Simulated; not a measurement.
Computed with DFT PBE, scalar-relativistic, plane waves, PAW. All cells share a 420 eV cutoff and Γ-centred k meshes spaced at most about 0.3 Å⁻¹ (2π included). No spin polarisation.

These are static total energies at zero pressure.

Two forms of LaTlCl4 were relaxed alike.

A.

```
La Tl Cl
1.0
     4.30166    0.00000    0.00000
     0.00000    4.62725    6.43593
     0.00000   -4.62725    6.43593
La Tl Cl
1 1 4
Cartesian
  2.1508 0.0000 5.3709
  0.0000 0.0000 9.1877
  0.0000 1.6841 4.5122
  2.1508 1.6988 7.5138
  0.0000 -1.6841 4.5122
  2.1508 -1.6988 7.5138
```

B.

```
La Tl Cl
1.0
     2.53621    1.46428    8.57549
    -2.53621    1.46428    8.57549
     0.00000   -2.92856    8.57549
La Tl Cl
1 1 4
Direct
  0.00000 0.00000 0.00000
  0.50000 0.50000 0.50000
  0.89211 0.89211 0.89211
  0.10790 0.10790 0.10790
  0.63973 0.63973 0.63973
  0.36027 0.36027 0.36027
```

**Question.** Which is lower in energy, and by how much?

**Answer.** B is lower, by 87 meV/atom. A has space group Amm2 (No. 38), 42.7 Å³/atom and a gap of 3.64 eV on its mesh; B has space group R-3m (No. 166), 31.8 Å³/atom and a gap of 3.45 eV. Counting Cl atoms around La and Tl (those within 1.25 times the shortest such distance or 1.15 times the sum of covalent radii; a plus sign parts nearer from farther groups; the shortest distance is added where it is long for a bond), A has La 6, Tl 6 from 3.2 Å and B has La 8, Tl 6+2 from 3.3 Å. The denser one is the lower, and pressure would at first widen the difference. In A, La is surrounded by 6 Cl at 2.73–2.86 Å; around Tl lie 4 Cl at 3.21 Å and 2 Cl at 3.43 Å; Cl on its first site is surrounded by 2 La at 2.86 Å, 1 Cl at 3.37 Å and 1 Tl at 3.43 Å; 1 more site not described. In B, around La lie 2 Cl at 2.78 Å and 6 Cl at 3.01 Å; around Tl lie 6 Cl at 3.30 Å and 2 Cl at 3.59 Å; around Cl on its first site lie 1 La at 2.78 Å, 3 Tl at 3.30 Å and 3 Cl at 3.59 Å; 1 more site not described. Both come from invented guesses.

These runs have no spin–orbit coupling, which can matter for Tl. Kohn–Sham gaps at this level usually fall short of measured ones. The missing spin–orbit coupling can work the other way here. Cells relaxed within their symmetry can be saddle points.
